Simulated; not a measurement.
# Structure search for Ta2SiN2

All numbers below come from an electronic-structure code, DFT PBE, scalar-relativistic, plane waves, PAW. Settings: cutoff 420 eV, Γ-centred meshes spaced at most about 0.3 Å⁻¹, and about 0.25 Å⁻¹ or finer for metals (2π included), Gaussian smearing. No spin polarisation.

Energies over the elements count from the elements' standard structures at the same level (N₂ as a molecule), with no fitted energy shifts.

These are static total energies at zero pressure. The comparison covers the computed candidates alone. These runs have no spin–orbit coupling, which can matter for Ta.

Invented guesses were relaxed alike, and ends that match in structure were merged. ΔE counts from the first row. Coordination counts N atoms around Si and Ta (those within 1.25 times the shortest such distance or 1.15 times the sum of covalent radii; the shortest distance is added where it is long for a bond; a slash parts the counts of unlike sites). The ends were matched against large subsets of the Crystallography Open Database and the Materials Project, so a missing match doesn't prove that a structure is unreported.

```tsv
#	reached from	type and space group	atoms	Å³/atom	coordination	ΔE (meV/atom)	gap on mesh (eV)	in databases
1	Sc2SO2 type (P6_3/mmc)	P6_3/mmc (No. 194)	10	13.4	Ta 4, Si 6 from 3.1 Å	0	0.00	no match
2	MnH2O2 type (P1), changed on relaxing	F222 (No. 22)	5	12.7	Ta 2, Si 4	22	0.00	no match
3	random cell	Pmmn (No. 59)	10	14.0	Ta 3/5, Si 1	33	0.00	no match
4	a cell proposed by chemical analogy	P-3m1 (No. 164)	5	13.5	Ta 4, Si 6 from 3.1 Å	56	0.00	no match
5	Bi2TeO2 type (Fmm2), changed on relaxing	ThCr2Si2, I4/mmm (No. 139)	5	13.3	Ta 4, Si 8 from 3.2 Å	120	0.00	no match
```

The lowest: Space group P6_3/mmc (No. 194), hexagonal, a = 3.482 Å, c = 12.776 Å. Ta is surrounded by 4 N at 2.08–2.20 Å and 3 Si at 2.72 Å; Si is surrounded by 6 Ta at 2.72 Å and 6 N at 3.10 Å; around N lie 4 Ta at 2.08–2.20 Å, 3 N at 2.61 Å and 3 Si at 3.10 Å. Its energy over the elements is −0.59 eV/atom. It lies below the elements, which doesn't yet make it stable against other compounds or structures. An observed structure of this formula, if there is one, may be missing.

```yaml
crystal:
  lattice:
    - [3.48199, 0.00000, 0.00000]
    - [-1.74100, 3.01549, 0.00000]
    - [0.00000, 0.00000, 12.77580]
  atoms:
    - { symbol: Ta, position: [0.33333, 0.66667, 0.89327] }
    - { symbol: Ta, position: [0.66667, 0.33333, 0.39327] }
    - { symbol: Ta, position: [0.33333, 0.66667, 0.60673] }
    - { symbol: Ta, position: [0.66667, 0.33333, 0.10673] }
    - { symbol: Si, position: [0.00000, 0.00000, 0.25000] }
    - { symbol: Si, position: [0.00000, 0.00000, 0.75000] }
    - { symbol: N, position: [0.33333, 0.66667, 0.06509] }
    - { symbol: N, position: [0.66667, 0.33333, 0.56509] }
    - { symbol: N, position: [0.33333, 0.66667, 0.43491] }
    - { symbol: N, position: [0.66667, 0.33333, 0.93491] }
```

The second: Space group F222 (No. 22), orthorhombic, a = 4.118 Å, b = 4.158 Å, c = 14.850 Å. Ta has 2 N at 2.21 Å and 8 Ta at 2.93–2.98 Å; Si is surrounded by 4 N at 1.77 Å; N is surrounded by 2 Si at 1.77 Å and 2 Ta at 2.21 Å. The shortest distance is 2.08 Å (Ta–N) in the first and 1.77 Å (Si–N) in the second. Cells relaxed within their symmetry can be saddle points. Some types were kept out of the candidates beforehand, so the set may lack a known form.
